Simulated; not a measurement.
Level of theory: DFT PBE, scalar-relativistic, plane waves, PAW. Settings: cutoff 420 eV, Γ-centred meshes spaced at most about 0.3 Å⁻¹, and about 0.25 Å⁻¹ or finer for metals (2π included), Gaussian smearing. No spin polarisation.

These are static total energies at zero pressure.

Two forms of SiB5 were relaxed alike.

1. Space group F-43m (No. 216), cubic, a = 5.556 Å. Si is surrounded by 16 B at 2.31–2.41 Å; around B on a site of symmetry -43m lie 12 B at 2.30 Å and 4 Si at 2.41 Å; around B on a site of symmetry 3m lie 6 B at 1.92–2.01 Å, 3 B at 2.30 Å and 3 Si at 2.31 Å.

2. Space group P-62m (No. 189), hexagonal, a = 3.444 Å, c = 4.664 Å. Si is surrounded by 6 B at 1.99 Å; around B on a site of symmetry -6 lie 3 Si at 1.99 Å and 3 B at 1.99 Å; around B on a site of symmetry m2m lie 2 B at 1.88 Å and 4 B at 2.04 Å.

Task: Which is lower in energy, and by how much?

Result: Cell 2 is lower, by 72 meV/atom. Cell 1 has space group F-43m (No. 216), 7.1 Å³/atom and no gap on its mesh; cell 2 has space group P-62m (No. 189), 8.0 Å³/atom and no gap. Counting B atoms around Si (those within 1.25 times the shortest such distance or 1.15 times the sum of covalent radii; the shortest distance is added where it is long for a bond), cell 1 has Si 16 from 2.3 Å and cell 2 has Si 6. Cell 1 holds B–B bonds in all directions (shortest 1.92 Å); cell 2 holds B–B nets (shortest 1.88 Å). Even the lower one lies +1.40 eV/atom against the reference forms of the elements (uncorrected), so neither is stable at this level. Both come from invented guesses. The lowest form computed isn't among them: it has space group P-6m2 (No. 187), 7.8 Å³/atom and lies 0.95 eV/atom below the best shown.

No dispersion correction is applied, so the spacing and binding between layers, chains or molecules are poorly described (P-62m), and this can change margins and order among such cells. Cells relaxed within their symmetry can be saddle points. Some candidate types were left out of the draw beforehand, so a known form may be missing.
